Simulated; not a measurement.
# CO on a two-dimensional sheet of C of the honeycomb type: a line through a two-coordinate scan, part 2 of 2

Aim: follow the energy of CO on a two-dimensional sheet of C of the honeycomb type (8 atoms of substrate and one adsorbate in a 2 × 2 cell) along one coordinate, height of C9 above the plane of C1, with the other held at tilt of the C9-O10 axis from the surface normal = 30°.

DFT PBE+D3(BJ), scalar-relativistic, plane waves, PAW.

### 7 Grid point (30°, 1.29 Å)

The input, input.yaml:

```yaml
crystal:
  lattice:
    - [4.9314011433, 1.0e-10, 0.0]
    - [-2.4657005717, 4.2707186663, 0.0]
    - [0.0, 0.0, 18.0]
  atoms:
    - { symbol: C, position: [0.1666666667, 0.3333333333, 0.2222222222] }
    - { symbol: C, position: [0.1666666667, 0.8333333333, 0.2222222222] }
    - { symbol: C, position: [0.6666666667, 0.3333333333, 0.2222222222] }
    - { symbol: C, position: [0.6666666667, 0.8333333333, 0.2222222222] }
    - { symbol: C, position: [0.3333333333, 0.1666666667, 0.2222222222] }
    - { symbol: C, position: [0.3333333333, 0.6666666667, 0.2222222222] }
    - { symbol: C, position: [0.8333333333, 0.1666666667, 0.2222222222] }
    - { symbol: C, position: [0.8333333333, 0.6666666667, 0.2222222222] }
    - { symbol: C, position: [0.5, 0.0, 0.2938888889] }
    - { symbol: O, position: [0.5679042622, -0.0679042622, 0.3496994149] }
basis:
  ecutwfc: 420
kpoints:
  mp_grid: { grid: [6, 6, 1] }
hamiltonian:
  xc: pbe
  pseudopotentials: { kind: paw, paw: { folder: soft_1 } }
  dispersion: d3bj
scf:
  occupations: { method: gaussian, width: 0.1 }
output:
  forces: true
  eigenvalues: true
efield:
  axis: 3
  dipole_correction: true
  ramp_width: 0.04
```

Started as:

```sh
dft run input.yaml --threads 1 --pin off --max-ram 3072MiB --backend cpu --events-out ev --progress --plain --runs-dir out
```

The program printed (excerpt; [...] marks lines left out):

```text
Warning: RAYON_NUM_THREADS=1 ignored (pool sized by the plan → 1); use --threads N
[...]
Pseudopotentials: kind: paw
Pseudopotential: C, paw, valence charge 4, recommended cutoff 420 eV (normal), <dir>
Pseudopotential: O, paw, valence charge 6, recommended cutoff 420 eV (normal), <dir>
Functional definition: PBE
[...]
Crystal: 10 atoms, lattice volume = 379.091 Å³
Basis set: ecut = 420 eV, 7375 PW (Γ), exchange–correlation on 72×72×250 points (8 copies of the dense FFT grid, shifted against one another)
Bands: 31, of which v1, the nominal top of the filled ones, is band 21 counted from 1 (20 counted from 0)
Symmetry: 2 space group operations
Space group: Cm (ITA 8), of the structure as read, at distance tolerance 7.2e-5 Å
k-points: 13 of 36 (time reversal used)
[...]
SCF converged after 9 iterations
Free energy (F): -2819.278576 eV
[...]
E sigma→0 (E₀):  -2819.276657 eV
Entropy (-TS):   -0.003838 eV (-0.384 meV/atom)
Fermi energy:    -1.396283 eV
Dipole field:    D = -0.086538 V/Å  (p = -0.181295 e·Å, saw-weighted, corrected)
Work function:   Φ+ = 4.9390 eV   Φ− = 3.3814 eV
Levels:          The Fermi level and band energies are counted from a zero that moves with the ramp; work functions are not
[...]
--- Forces (eV/Å), atoms counted from 1 ---
  atom   1  C      0.42939644    -0.24791215     0.23258421
  atom   2  C     -1.00198814    -0.87924264    -1.11763947
  atom   3  C      0.26045239     1.30736850    -1.11763947
  atom   4  C      0.61140691    -0.35299595    -2.30193581
  atom   5  C     -1.81241693     1.04639941    -1.16948310
  atom   6  C      0.06990953    -0.68463506    -1.69593064
  atom   7  C      0.62786612     0.28177410    -1.69593064
  atom   8  C      0.01696510    -0.00979480     0.26767689
[...]
--- Band table (eV; the first three rows and the last of 13) ---
[...]
```

Wall time 4.1 s (1 thread of AMD EPYC 9R45 (Zen 5), shared host); peak memory 0.53 GiB.

From the log: work function 4.94 eV (top face), 3.38 eV (bottom face); gap on the mesh 0.16 eV, too small against the smearing to count; dipole along +c -0.181 e·Å per cell.

### 8 Point (30°, 1.79 Å)

Changes to input.yaml since step 7:

```diff
@@ -14,4 +14,4 @@
     - { symbol: C, position: [0.8333333333, 0.6666666667, 0.2222222222] }
-    - { symbol: C, position: [0.5, 0.0, 0.2938888889] }
-    - { symbol: O, position: [0.5679042622, -0.0679042622, 0.3496994149] }
+    - { symbol: C, position: [0.5, 0.0, 0.3216666667] }
+    - { symbol: O, position: [0.5679042622, -0.0679042622, 0.3774771927] }
 basis:
```

Started as:

```sh
dft run input.yaml --threads 1 --pin off --max-ram 3072MiB --backend cpu --events-out ev --progress --plain --runs-dir out
```

The program printed (excerpt; [...] marks lines left out):

```text
[...]
SCF converged after 8 iterations
Free energy (F): -2822.953761 eV
[...]
E sigma→0 (E₀):  -2822.952086 eV
Entropy (-TS):   -0.003351 eV (-0.335 meV/atom)
Fermi energy:    -2.565740 eV
Dipole field:    D = -0.072217 V/Å  (p = -0.151295 e·Å, saw-weighted, corrected)
Work function:   Φ+ = 5.9398 eV   Φ− = 4.6399 eV
Levels:          The Fermi level and band energies are counted from a zero that moves with the ramp; work functions are not
[...]
--- Forces (eV/Å), atoms counted from 1 ---
  atom   1  C      0.40240721    -0.23232991    -0.15539192
  atom   2  C     -0.53148115    -0.31598546    -0.89460564
  atom   3  C      0.00791086     0.61826890    -0.89460564
  atom   4  C      0.28119882    -0.16235021    -0.76396817
  atom   5  C     -0.92788709     0.53571586    -1.14688918
  atom   6  C     -0.12941577    -0.24520575    -0.69531664
  atom   7  C      0.14764653     0.23468022    -0.69531664
  atom   8  C      0.07483014    -0.04320320    -0.15800946
[...]
--- Band table (eV; the first three rows and the last of 13) ---
[...]
```

Run time: 3.9 s. Hardware: 1 thread of AMD EPYC 9R45 (Zen 5), shared host; peak memory 0.53 GiB.

This gives work function 5.94 eV (top face), 4.64 eV (bottom face); gap on the mesh 0.16 eV, too small against the smearing to count; dipole along +c -0.151 e·Å per cell.

### 9 Changing settings: starting moments, scf.algorithm density_mixing, spin_polarized true, ecutwfc left out

The input, input.yaml:

```yaml
crystal:
  lattice:
    - [4.9314011433, 1.0e-10, 0.0]
    - [-2.4657005717, 4.2707186663, 0.0]
    - [0.0, 0.0, 18.0]
  atoms:
    - { symbol: C, position: [0.1666666667, 0.3333333333, 0.2222222222], spin: 0.2 }
    - { symbol: C, position: [0.1666666667, 0.8333333333, 0.2222222222], spin: 0.2 }
    - { symbol: C, position: [0.6666666667, 0.3333333333, 0.2222222222], spin: 0.2 }
    - { symbol: C, position: [0.6666666667, 0.8333333333, 0.2222222222], spin: 0.2 }
    - { symbol: C, position: [0.3333333333, 0.1666666667, 0.2222222222], spin: 0.2 }
    - { symbol: C, position: [0.3333333333, 0.6666666667, 0.2222222222], spin: 0.2 }
    - { symbol: C, position: [0.8333333333, 0.1666666667, 0.2222222222], spin: 0.2 }
    - { symbol: C, position: [0.8333333333, 0.6666666667, 0.2222222222], spin: 0.2 }
    - { symbol: C, position: [0.5, 0.0, 0.3216666667], spin: 0.2 }
    - { symbol: O, position: [0.5679042622, -0.0679042622, 0.3774771927], spin: 0.2 }
kpoints:
  mp_grid: { grid: [6, 6, 1] }
hamiltonian:
  xc: pbe
  pseudopotentials: { kind: paw, paw: { folder: soft_1 } }
  dispersion: d3bj
scf:
  occupations: { method: gaussian, width: 0.1 }
  algorithm: density_mixing
output:
  forces: true
  eigenvalues: true
efield:
  axis: 3
  dipole_correction: true
  ramp_width: 0.04
magnetization:
  spin_polarized: true
```

Started as:

```sh
dft run input.yaml --threads 1 --pin off --max-ram 3072MiB --backend cpu --events-out ev --progress --plain --runs-dir out
```

The program printed (excerpt; [...] marks lines left out):

```text
Warning: RAYON_NUM_THREADS=1 ignored (pool sized by the plan → 1); use --threads N
[...]
[... 4 set-up lines as earlier in the session ...]
[...]
Crystal: 10 atoms, lattice volume = 379.091 Å³
Basis set: ecut = 420 eV, 7375 PW (Γ), exchange–correlation on 72×72×250 points (8 copies of the dense FFT grid, shifted against one another)
Bands: 32, of which v1, the nominal top of the filled ones, is band 21 counted from 1 (20 counted from 0)
[... 1 set-up line as earlier in the session ...]
k-points: 13 of 36 (time reversal used)
[...]
Starting moments: Σ|m| = 2 μB on 10 of 10 sites
[...]
SCF iter   1: F=—  HF=-2827.882496 eV  |F-HF|=—  |Δ(HF+E_count)|=         —  Δρ=3.61e-2 (↑2.82e-2 ↓3.61e-2)  dr2=1.26e1  dr2_m=2.05e-1  M=0.096 μB ∫|m|=0.117 μB  β_m=0.30  ethr=3.10e-3  p=-0.000 e·Å  D=-6.91e-9 V/Å  ΔV_dip=0.00 eV  dr2_dipole=1.18e-2  V_vac-E_F(+/−)=8.48/8.48 eV  [...]
WARN: the starting moments were not kept: the SCF closed with an absolute magnetisation of 2.2e-5 μB, where they sum to 2 μB in size (10 sites). That is at most 0.1 of that sum. Measured as dr2_m measures the in/out step, that magnetisation stands 4.9e-11 eV from none, at or under the [...]
SCF converged after 15 iterations
Magnetization: -0.0000 μB (21.0000 up, 21.0000 down)
Absolute magnetization: 0.0000 μB (∫|ρ↑−ρ↓|, with the PAW one-centre terms)
Spin contamination: 0.0000 ħ² per cell (⟨S²⟩ above its minimum at these occupations)
[...]
Free energy (F): -2822.953761 eV
[...]
E sigma→0 (E₀):  -2822.952086 eV
Entropy (-TS):   -0.003351 eV (-0.335 meV/atom)
Fermi energy:    -2.565725 eV
Dipole field:    D = -0.072164 V/Å  (p = -0.151183 e·Å, saw-weighted, corrected)
Work function:   Φ+ = 5.9393 eV   Φ− = 4.6404 eV
Levels:          The Fermi level and band energies are counted from a zero that moves with the ramp; work functions are not
[...]
--- Forces (eV/Å), atoms counted from 1 ---
  atom   1  C      0.40231856    -0.23227873    -0.15539813
  atom   2  C     -0.53141821    -0.31603493    -0.89464178
  atom   3  C      0.00798518     0.61823913    -0.89464178
  atom   4  C      0.28112462    -0.16230738    -0.76395366
  atom   5  C     -0.92779005     0.53565984    -1.14690941
  atom   6  C     -0.12952861    -0.24519627    -0.69533149
  atom   7  C      0.14758189     0.23477320    -0.69533149
  atom   8  C      0.07495726    -0.04327659    -0.15801486
[...]
--- Band table (eV; the first three rows and the last of 26) ---
[...]
```

Run time: 14 s. Hardware: 1 thread of AMD EPYC 9R45 (Zen 5), shared host; peak memory 0.7 GiB.

| run | ending | energy change | gap (eV) | force (eV/Å) | cycles | time |
| --- | --- | --- | --- | --- | --- | --- |
| step 8 | converged | 0 | 0.16 | 6.04 | 8 | 3.9 s |
| variant | converged | 0.0 meV/atom | 0.16 | 6.04 | 15 | 14 s |

With the changed spin polarisation and solver the energy stays within 0.5 meV/atom: no moment survives, so both runs end on the same non-magnetic state.

### 10 What came out

The summary covers parts 1 to 2.

```
height of C9 above the plane of C1 (Å)  step  energy (eV)  slope (eV per Å)  band gap on the k-mesh (eV)  dipole moment (e·Å)
                                  0.24     3         23.6             −24.1                        0.000               −0.048
                                  0.46     4         18.1             −25.6                        0.000               −0.108
                                  0.68     5         12.7             −22.7                        0.000               −0.175
                                  0.94     6          7.7             −15.6                        0.000               −0.210
                                  1.29     7          3.7              −8.6                        0.160               −0.181
                                  1.79     8          0.0              −5.4                        0.158               −0.151
```

Energies count from the lowest point of the line. Slopes come from the forces (and the stress, where the cell changes), not from differences of energies.

```csv
run,outcome
"step 9, run with starting moments, scf.algorithm density_mixing, spin_polarized true, ecutwfc left out (against step 8)",0.0 meV/atom
```

What this shows: The energy is lowest at the end of the line, 1.79 Å, so the minimum along this coordinate may lie outside the range. The highest point computed, at 0.24 Å, lies 23.6 eV above the lowest. The gap on the mesh reads zero on part of the line; semilocal functionals close small gaps early. This is one cut through a surface in two coordinates; the map's lowest point lies off it. The gap on the mesh closes on part of the grid. Spin polarisation is off in the runs that give these values; a magnetic solution could lie lower. Where forces pass 15 eV/Å atoms stand far too close, the PAW spheres overlap strongly and those numbers are rough.
